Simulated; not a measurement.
**Relaxing palladium (omega (AlB2-type))**

Computed with DFT, PBE, plane waves (420 eV) with PAW, scalar-relativistic.

k-point mesh 8×8×12, Fermi-Dirac smearing 0.1 eV, no spin polarisation. Cell and atoms relax.

Starting structure:

```
Pd
1.0
     4.36466    0.00000    0.00000
    -2.18233    3.77991    0.00000
     0.00000    0.00000    2.67554
Pd
3
Direct
  0.00000 0.00000 0.00000
  0.33333 0.66667 0.50000
  0.66667 0.33333 0.50000
```

Problem. What cell does the relaxation end in?

Solution. P6/mmm with a = 4.504 Å, c = 2.680 Å (c/a = 0.595); 15.70 Å³ per atom against 14.71 at the start (6.7 %).

Problem. How much energy does the relaxation gain?

Solution. 43.3 meV per atom.

Path of the relaxation (the plane waves are chosen anew near the end, which can shift the energy a little):

```tsv
step	E − E(final) (meV/atom)	V (Å³/atom)	P (GPa)	max force (eV/Å)
0	43.35	14.714	12.49	0.000
1	11.94	16.323	-5.56	0.000
2	0.78	15.805	-1.05	0.000
3	0.33	15.689	0.09	0.000
4	0.33	15.697	0.00	0.000
5	0.00	15.697	-0.03	0.000
```

Time and hardware: the PBE relaxation behind this (3 atoms in its input) took 59 s (wall time) on one thread (processor not recorded). The program was a development build.
